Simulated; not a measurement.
Phonon spectrum of P

Computed with an electronic-structure code, DFT PBE, scalar-relativistic, plane waves, PAW. Cutoff 420 eV, 24×24×24 k-points (Γ-centred), Fermi-Dirac smearing of 0.15 eV. No spin polarisation. Phonons by linear response, acoustic sum rule imposed.

The cell, relaxed at this level:
```yaml
crystal:
  lattice:
    - [2.44721, 0.00000, 0.00000]
    - [0.00000, 2.44721, 0.00000]
    - [0.00000, 0.00000, 2.44721]
  atoms:
    - { symbol: P, position: [0.00000, 0.00000, 0.00000] }
```

It was reached by relaxing an invented guess, and it needn't be the stable form of this composition. In a metal, frequencies and elastic constants depend on the k mesh and the smearing, soft modes and shear constants most. Some empty bands missed the eigensolver's threshold. This form isn't the element's ground state: it lies 89 meV/atom above the standard structure at this level.

Force constants from linear response on a 4×4×4 q mesh.

Question: Is the structure dynamically stable on this mesh?

Answer: No: at q = (-0.500, -0.500, -0.500) a mode is imaginary, 238i cm⁻¹.

Question: Give the frequencies (cm⁻¹; i marks imaginary ones) at the irreducible q points, in fractions of the reciprocal vectors.

Answer:
```tsv
q	star	frequencies
0.000 0.000 0.000	1	0 0 0
0.000 0.000 0.250	6	136 136 236
0.000 0.000 -0.500	3	136 174 174
0.000 0.250 0.250	12	190 223 277
0.000 0.250 -0.500	12	154 219 271
0.000 -0.500 -0.500	3	196 196 244
0.250 0.250 0.250	8	263 263 339
0.250 0.250 -0.500	12	114 287 324
0.250 -0.500 -0.500	6	102 102 316
-0.500 -0.500 -0.500	1	238i 238i 238i
```

Cost: the PBE phonon run behind this took 6.9 min of wall time on one thread of Arm Neoverse V2, with a peak memory of 1.4 GiB. The command was `dft run input.yaml --threads 1 --pin off --max-ram 2560MiB --backend cpu --events-out ev --progress --plain --runs-dir out`. The host was shared, and the program was a development build.
